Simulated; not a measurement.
# Ba3Bi2 (P-3m1) at 3 levels of theory

One geometry, relaxed with PBE; plane waves with PAW potentials, scalar-relativistic unless the row names spin-orbit coupling. No spin polarisation but for the spin–orbit row. Gaps are the least over mesh and band path; pressure is positive in compression.

```cif
data_structure
_symmetry_space_group_name_H-M 'P 1'
_symmetry_Int_Tables_number 1
_cell_length_a 6.0156
_cell_length_b 6.0156
_cell_length_c 7.5592
_cell_angle_alpha 90.000
_cell_angle_beta 90.000
_cell_angle_gamma 120.000
_cell_volume 236.90
loop_
_atom_site_label
_atom_site_type_symbol
_atom_site_fract_x
_atom_site_fract_y
_atom_site_fract_z
_atom_site_occupancy
Ba1 Ba 0.33333 0.66667 0.80649 1
Ba2 Ba 0.66667 0.33333 0.19351 1
Ba3 Ba 0.00000 0.00000 0.50000 1
Bi1 Bi 0.33333 0.66667 0.28910 1
Bi2 Bi 0.66667 0.33333 0.71090 1
```

```csv
level,cutoff (eV),k mesh,gap (eV),pressure (GPa)
PBE,420,6×6×6,0.30,0.0
PBEsol,420,6×6×6,0.27,-1.3
PBE with spin-orbit coupling,420,6×6×6,0.13,0.0
```

Spin-orbit coupling matters for the bands of heavy elements and enters only rows that name it.

The cell was found from a structure generator's guess, not taken from experiment.

Time and hardware: 5 of the runs behind this (inputs of 5 atoms) took 11 s to 3.1 min of wall time each (median 66 s), on one thread of AMD EPYC 9R45 (Zen 5). The hosts were shared with other jobs. The program was a development build.
